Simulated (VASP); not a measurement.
# PbSe: an input that fails (band gap with a hybrid functional)

PbSe, Fm-3m (no. 225), 2 atoms in the cell.

INCAR.step1:
```
SYSTEM = PbSe
PREC = Accurate ; ENCUT = 450
EDIFF = 1E-5 ; ISMEAR = 0
SIGMA = 0.02 ; LREAL = .FALSE.
LASPH = .TRUE. ; GGA_COMPAT = .FALSE.
ALGO = Normal ; NELM = 150
ISIF = 2 ; LWAVE = .TRUE.
LCHARG = .FALSE. ; GGA = PE
NBANDS = 17 ; KPAR = 4
```

INCAR.step2, as INCAR.step1 but for:
```
- EDIFF = 1E-5
- LWAVE = .TRUE.
- GGA = PE
+ EDIFF = 1E-6
+ LWAVE = .FALSE.
+ ISTART = 1
+ GGA = RP
+ LHFCALC = .TRUE.
+ HFSCREEN = 0.2
+ PRECFOCK = Fast
```

KPOINTS:
```
k-points
0
Gamma
  6 6 6
```

KPOINTS_OPT:
```
path GXWKGLUWLK,UX
6
line-mode
reciprocal
 0.0000000000  0.0000000000  0.0000000000  G
 0.5000000000  0.0000000000  0.5000000000  X

 0.5000000000  0.0000000000  0.5000000000  X
 0.5000000000  0.2500000000  0.7500000000  W

 0.5000000000  0.2500000000  0.7500000000  W
 0.3750000000  0.3750000000  0.7500000000  K

 0.3750000000  0.3750000000  0.7500000000  K
 0.0000000000  0.0000000000  0.0000000000  G

 0.0000000000  0.0000000000  0.0000000000  G
 0.5000000000  0.5000000000  0.5000000000  L

 0.5000000000  0.5000000000  0.5000000000  L
 0.6250000000  0.2500000000  0.6250000000  U

 0.6250000000  0.2500000000  0.6250000000  U
 0.5000000000  0.2500000000  0.7500000000  W

 0.5000000000  0.2500000000  0.7500000000  W
 0.5000000000  0.5000000000  0.5000000000  L

 0.5000000000  0.5000000000  0.5000000000  L
 0.3750000000  0.3750000000  0.7500000000  K

 0.6250000000  0.2500000000  0.6250000000  U
 0.5000000000  0.0000000000  0.5000000000  X
```

POSCAR:
```
PbSe
1.0
    0.0000000000      3.0606500000      3.0606500000
    3.0606500000      0.0000000000      3.0606500000
    3.0606500000      3.0606500000      0.0000000000
Pb Se
1 1
Direct
    0.0000000000      0.0000000000      0.0000000000
    0.5000000000      0.5000000000      0.5000000000
```

Commands (each step's output is kept before the next begins):
```
cat potpaw_PBE.64/Pb_d/POTCAR potpaw_PBE.64/Se/POTCAR > POTCAR
cp INCAR.step1 INCAR
mpirun -np 4 vasp_std > vasp.out
cp INCAR.step2 INCAR
mpirun -np 4 vasp_std > vasp.out
```

VASP stops with:
```
XC_FOCK_READER: A screening (HFSCREEN) can only be applied when the semilocal component of the functional is LDA (GGA=CA or PZ), PBE (GGA=PE), PBEsol (GGA=PS) or an appropriate screened functional from Libxc. ---->  I REFUSE TO CONTINUE WITH THIS SICK JOB ... BYE!!! <----
```

Cause: screening on a functional that has no screened form.

Time and hardware: the VASP run behind this (2 atoms in its input) lasted 6.2 s of wall time on 4 MPI ranks of Intel Xeon 6975P-C (Granite Rapids). The host was shared, so the time is rough.
